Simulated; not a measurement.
Equation of state of arsenic, fcc

Computed with an electronic-structure code, DFT, r2SCAN, plane waves (500 eV) with PAW, scalar-relativistic. The PAW files were generated under PBE, with cores re-solved for the functional.

The cell is scaled uniformly from the relaxed one, with fractional coordinates and shape fixed. Energies are extrapolated to zero smearing, pressures are those at the given smearing. Magnetic state: spin not included.

```tsv
V (Å³/atom)	E − E₀ (meV/atom)	P (GPa)
16.813	86.1	13.79
17.578	34.7	8.15
18.342	7.5	3.59
19.106	-0.1	-0.11
19.870	8.3	-3.07
20.635	29.2	-5.41
21.399	60.0	-7.30
```

Question: Fit a third-order Birch-Murnaghan equation.

Answer: V₀ = 19.06 Å³/atom, B₀ = 83 GPa, B₀′ = 4.5.

Timing: 7 timed runs behind this (r2SCAN equation of state) took 4 to 6.2 s of wall time each (median 5.5 s), on one thread of Intel Xeon Platinum 8259CL (Skylake/Cascade Lake). Shared hosts; development build.
